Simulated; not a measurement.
**LaTiO₃ single point**

The input, for the program (plane waves, PAW):

```yaml
crystal:
  lattice:
    - [3.872466, 0.000155, 0.000198]
    - [0.000155, 3.872027, -1.1e-05]
    - [0.000198, -1.1e-05, 3.872359]
  atoms:
    - { symbol: O, position: [0.513645, 0.453841, 0.058373], spin: 0.0 }
    - { symbol: O, position: [0.00302, 0.54605, 0.510499], spin: 0.0 }
    - { symbol: O, position: [0.478784, 0.018827, 0.534893], spin: 0.0 }
    - { symbol: Ti, position: [0.458568, 0.483135, 0.5295], spin: 1.0 }
    - { symbol: La, position: [0.007156, 0.027032, 0.012982], spin: 0.0 }
kpoints:
  mp_grid: { grid: [5, 5, 5], shift: [0.0, 0.0, 0.0] }
magnetization:
  spin_polarized: true
scf:
  occupations: { method: methfessel_paxton, width: 0.0474 }
  lower_state_search: "off"
  max_iter: 200
hamiltonian:
  pseudopotentials: { kind: paw }
  xc: r2scan
basis:
  ecutwfc: 500
  fft_grid_basis: typed
output:
  forces: true
  stress: true
  eigenvalues: true
  bader: true
  populations: true
  elf: true
  write_potential: true
  volumetric_format: npy
  dos:
    e_range: [-12, 8]
    de: 0.05
    projected: { site_lists: { La: [La], O: [O], Ti: [Ti] } }
checkpoint:
  read: saved_state
```

The saved state is an earlier solution for the same cell, perhaps on another mesh. The state carries no moments; the state need not be the lowest.

Output (shortened):

```
La: projections on atomic orbitals take those of the free atom [Kr 4d10] 4f0 5s2 5p6 5d1 6s2, of charge +0.00 (hamiltonian.pseudopotentials.projection_atoms); the dataset's partial waves leave at most 1.9e-5 of an orbital's norm unspanned inside its sphere
Pseudopotentials: kind: paw
Pseudopotential: O, paw, valence charge 6, recommended cutoff 500 eV (meta_gga), O.paw
Pseudopotential: Ti, paw, valence charge 12, recommended cutoff 500 eV (meta_gga), Ti.paw
Pseudopotential: La, paw, valence charge 11, recommended cutoff 500 eV (meta_gga), La.paw
Functional definition: r2SCAN
  exchange = r2scan_x(k0 = k0, k1 = k1, a1 = a1)
  correlation = r2scan_c
Crystal: 5 atoms, lattice volume = 58.063 Å³
Basis set: ecut = 500 eV, 1419 PW (Γ), exchange–correlation on 120×120×120 points (64 copies of the dense FFT grid, shifted against one another)
Bands: 26, of which v1, the nominal top of the filled ones, is band 21 counted from 1 (20 counted from 0)
Symmetry: 1 space group operations
Space group: P1 (ITA 1), of the structure as read, at distance tolerance 3.9e-5 Å
Magnetic group: BNS 1.1 (UNI 1), of the structure as read, at distance tolerance 3.9e-5 Å
k-points: 63 of 125 (time reversal used)
Initial density: read from a saved state, or passed on in memory by an earlier SCF of this step, an earlier step, the calling program or the single point that the run made first
Starting moments: Σ|m| = 1 μB on 1 of 5 sites; this step starts from the density that it was given
Functional: x = r2scan, c = r2scan; τ floored in thin density (d = 2e-4 eV/Å³)
SCF iter   1: F=—  Δρ=2.14e-3  dr2=5.11e-4  dr2_τ=8.11e-4  dr2_m=1.65e-4  M=0.048 μB ∫|m|=0.053 μB
SCF iter   2: F=—  S|Δr|=    0.00e0  Δρ=1.33e-3  dr2=2.78e-4  dr2_τ=1.60e-4  dr2_m=2.15e-6  M=0.047 μB ∫|m|=0.051 μB  κ⁻¹=1.0e0(r=1)
SCF iter   3: F=—  S|Δr|=    0.00e0  Δρ=3.34e-4  dr2=2.07e-5  dr2_τ=1.03e-5  dr2_m=1.34e-6  M=0.048 μB ∫|m|=0.051 μB  κ⁻¹=1.3e-1(r=2)
SCF iter   4: F=—  S|Δr|=    0.00e0  Δρ=7.56e-5  dr2=4.72e-6  dr2_τ=3.30e-7  dr2_m=7.91e-7  M=0.048 μB ∫|m|=0.051 μB  κ⁻¹=4.3e-3(r=3)
SCF iter   5: F=—  S|Δr|=    0.00e0  Δρ=4.48e-5  dr2=1.28e-6  dr2_τ=5.14e-8  dr2_m=4.30e-7  M=0.048 μB ∫|m|=0.051 μB  κ⁻¹=9.4e-5(r=4)
SCF iter   6: F=—  S|Δr|=    0.00e0  Δρ=2.75e-5  dr2=2.73e-7  dr2_τ=2.18e-8  dr2_m=2.75e-7  M=0.048 μB ∫|m|=0.051 μB  κ⁻¹=8.9e-5(r=5)
SCF iter   7: F=—  S|Δr|=    0.00e0  Δρ=2.46e-5  dr2=1.08e-7  dr2_τ=8.80e-9  dr2_m=1.76e-7  M=0.048 μB ∫|m|=0.051 μB
SCF iter   8: F=-10483.4264 eV  S|Δr|=    0.00e0  Δρ=6.70e-6  dr2=2.32e-8  dr2_τ=2.57e-9  dr2_m=8.50e-9  M=0.048 μB ∫|m|=0.051 μB  κ⁻¹=1.0e0(r=1)
SCF iter   9: F=-10483.4264 eV  S|Δr|=    0.00e0  Δρ=3.53e-6  dr2=9.48e-9  dr2_τ=6.62e-10  dr2_m=1.06e-9  M=0.048 μB ∫|m|=0.051 μB  κ⁻¹=5.2e-2(r=2)
SCF iter  10: F=-10483.4264 eV  S|Δr|=    0.00e0  Δρ=2.03e-6  dr2=5.38e-9  dr2_τ=2.50e-10  dr2_m=1.95e-10  M=0.048 μB ∫|m|=0.051 μB  κ⁻¹=4.5e-3(r=3)
SCF iter  11: F=-10483.4264 eV  S|Δr|=    0.00e0  Δρ=9.25e-7  dr2=1.21e-9  dr2_τ=2.40e-11  dr2_m=2.18e-10  M=0.048 μB ∫|m|=0.051 μB  κ⁻¹=1.0e-3(r=4)
SCF iter  12: F=-10483.4264 eV  S|Δr|=    0.00e0  Δρ=8.31e-7  dr2=3.77e-10  dr2_τ=2.64e-11  dr2_m=1.89e-10  M=0.048 μB ∫|m|=0.051 μB  κ⁻¹=5.2e-4(r=5)
SCF iter  13: F=-10483.4264 eV  S|Δr|=    0.00e0  Δρ=5.27e-7  dr2=1.48e-10  dr2_τ=1.28e-11  dr2_m=6.86e-11  M=0.048 μB ∫|m|=0.051 μB  κ⁻¹=2.4e-4(r=6)
SCF iter  14: F=-10483.4264 eV  S|Δr|=    0.00e0  Δρ=3.39e-7  dr2=5.15e-11  dr2_τ=3.26e-12  dr2_m=3.97e-11  M=0.048 μB ∫|m|=0.051 μB
Magnetization: 0.0476 μB (20.5238 up, 20.4762 down)
Absolute magnetization: 0.0509 μB (∫|ρ↑−ρ↓|, with the PAW one-centre terms)
Spin contamination: 0.0006 ħ² per cell (⟨S²⟩ above its minimum at these occupations)
Per-site moments (μB) at R_I (Å): [(-0.0003, 0.7591), (-0.0003, 0.7352), (-0.0006, 0.7423), (0.0180, 0.7352), (0.0073, 1.0447)]
Free energy (F): -10483.4264 eV
Harris-Foulkes:  -10483.4264 eV  (|F-HF|=9.88e-10)
Internal energy: -10483.4263 eV  (E = F + TS)
E sigma→0 (E₀):  -10483.4264 eV
Entropy (-TS):   -0.0001 eV (-0.025 meV/atom)
Fermi energy:    16.4784 eV
--- Per-component energies (eV) ---
  E_band       = -99.2281
  E_kinetic    = 1007.9384
  E_local      = -2034.9380  (includes V_loc(G=0)·N_el)
  E_nonlocal   = 244.8093
  E_hartree    = 810.0455
  E_xc         = -451.1452
  E_vxc        = -617.9886  (∫ρ·V_xc dr)
  E_paw        = -6976.9939  (= ΣΔE_a)
  E_vpaw       = -356.6740  (= ΣTr[D̂ρ^β])
  E_aug_tail   = 0.0032  (compensation charges beyond the density's cutoff)
  E_vtau       = 37.5304  (kinetic-family band-sum trace: ∫τ·v_τ [+ j·A + Jᵃ·Aᵃ] dr)
  E_ewald      = -3082.8648
  E_core_change = -0.2808  (= ΣΔE_core)
  E_smearing   = -0.0001  (= −TS)
--- Forces (eV/Å), atoms counted from 1 ---
  atom   1  O     -0.3675     0.7040    -2.8268
  atom   2  O     -2.7409    -0.2024     0.6027
  atom   3  O      0.2433    -2.6866     0.3920
  atom   4  Ti     3.3464     2.7063     1.4561
  atom   5  La    -0.4812    -0.5211     0.3760
--- Stress (GPa, compression-positive) ---
       16.9634      -2.5662       0.0792
       -2.5662      18.6909      -0.0806
        0.0792      -0.0806      17.2141
  P = ⅓ Tr σ = 17.6228 GPa (176.228 kbar)
--- Löwdin populations: 5 sites ---
  site symbol       q [e]    m [muB]
     0      O      6.6405    -0.0004
     1      O      6.6353    -0.0005
     2      O      6.6417    -0.0008
     3     Ti     10.8569     0.0306
     4     La     10.1066     0.0181
  spilling = 0.0029 (of n_electrons = 41.0000)
--- Bader charges: 5 sites ---
  site symbol  charge [e]  shift [e]    m [muB]
     0      O     -1.3575     0.0016     0.0027
     1      O     -1.3406     0.0024     0.0030
     2      O     -1.3501     0.0021     0.0020
     3     Ti      2.0601     0.0061     0.0258
     4     La      1.9881     0.0000     0.0139
```

Origin: a strained cell with displaced atoms, so it need not be a known compound. Caveats: an odd electron count with no moments left, so an order that this cell can't hold may lie lower; the k mesh is coarse if the cell is a metal; atoms or cell far from equilibrium; f levels without a U or exact exchange are poorly placed.

Time and hardware: the run behind this (5 atoms in its input) needed 2 min of wall time on one thread (processor not recorded). The program was a development build.
